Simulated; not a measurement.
**Two states of CrN**

```
Cr N
1.0
     4.29956    2.14978    2.14978
     2.14978    4.29956    2.14978
     2.14978    2.14978    4.29956
Cr N
2 2
Direct
  0.00000 0.00000 0.00000
  0.50000 0.50000 0.50000
  0.25000 0.25000 0.25000
  0.75000 0.75000 0.75000
```

Method: PBE; PAW, plane waves to 420 eV, 7×7×7 Γ-centred mesh, fermi-dirac occupations (width 0.0103 eV), atoms fixed.

State A: Cr1 up, Cr2 down (collinear spin). State B: no moments (no spin polarisation).

Problem. Compare the two self-consistent states.

Solution. State A is lower by 380.8 meV an atom at zero smearing.

```
state  free energy (meV/atom)  largest moment in a small sphere (μB)  net moment (μB/cell)  gap on mesh (eV)  pressure (GPa)  largest force (eV/Å)
    A                     0.0                                   2.36                  0.00             metal           -21.7                  0.00
    B                   380.3                                   0.00                  0.00             metal           -39.9                  0.00
```

Origin: a known structure type with other elements, at an estimated volume, so it need not be a known compound. Caveats: semilocal functionals often miss the gap of such magnets; the k mesh is coarse if the cell is a metal; atoms or cell far from equilibrium.

Time and hardware: of two timed runs behind this (inputs of 4 atoms), the shorter took 17 s of wall time and the longer 64 s, on one thread (processor not recorded). The program was a development build.
